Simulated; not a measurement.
**LaAs: from a first guess to the relaxed zincblende type**

First guess:

```
CELL_PARAMETERS angstrom
0.00000 3.21951 3.21951
3.21951 0.00000 3.21951
3.21951 3.21951 0.00000
ATOMIC_POSITIONS crystal
La 0.00000 0.00000 0.00000
As 0.25000 0.25000 0.25000
```

The calculation used DFT, PBE, PAW with the program's default frozen-core files, scalar-relativistic.

Cell and atoms relax within the symmetry of the start on a 10×10×10 k mesh with 0.03 eV Fermi–Dirac smearing.

The start is built from a prototype, known or not as a phase of this compound; the cutoff is 420 eV.

Spin–orbit coupling is left out, though it moves levels of the heavy atoms by tenths of an eV or more.

(1) What is the pressure of the first guess?

(2) What does it relax to?

(3) How much energy does the relaxation release?

## Answers

(1) 9.58 GPa.

(2) a = 6.806 Å, b = 6.806 Å, c = 6.806 Å, α = 90.00°, β = 90.00°, γ = 90.00° (conventional cell), 39.41 Å³ per atom:
```cif
data_structure
_symmetry_space_group_name_H-M 'F-43m'
_symmetry_Int_Tables_number 216
_cell_length_a 6.8061
_cell_length_b 6.8061
_cell_length_c 6.8061
_cell_angle_alpha 90.000
_cell_angle_beta 90.000
_cell_angle_gamma 90.000
_cell_volume 315.28
loop_
_atom_site_label
_atom_site_type_symbol
_atom_site_symmetry_multiplicity
_atom_site_Wyckoff_symbol
_atom_site_fract_x
_atom_site_fract_y
_atom_site_fract_z
_atom_site_occupancy
La1 La 4 a 0.00000 0.00000 0.00000 1
As1 As 4 d 0.25000 0.25000 0.75000 1
```

(3) 159 meV/atom.

Cost: the run behind this (2 atoms in its input) needed 30 s (wall time) on one thread of Arm Neoverse V2, with a peak memory of 0.41 GiB. The command was `dft run input.yaml --threads 1 --pin off --max-ram 2048MiB --backend cpu --events-out ev --progress --plain --runs-dir out`. The host was shared, and the program was a development build.
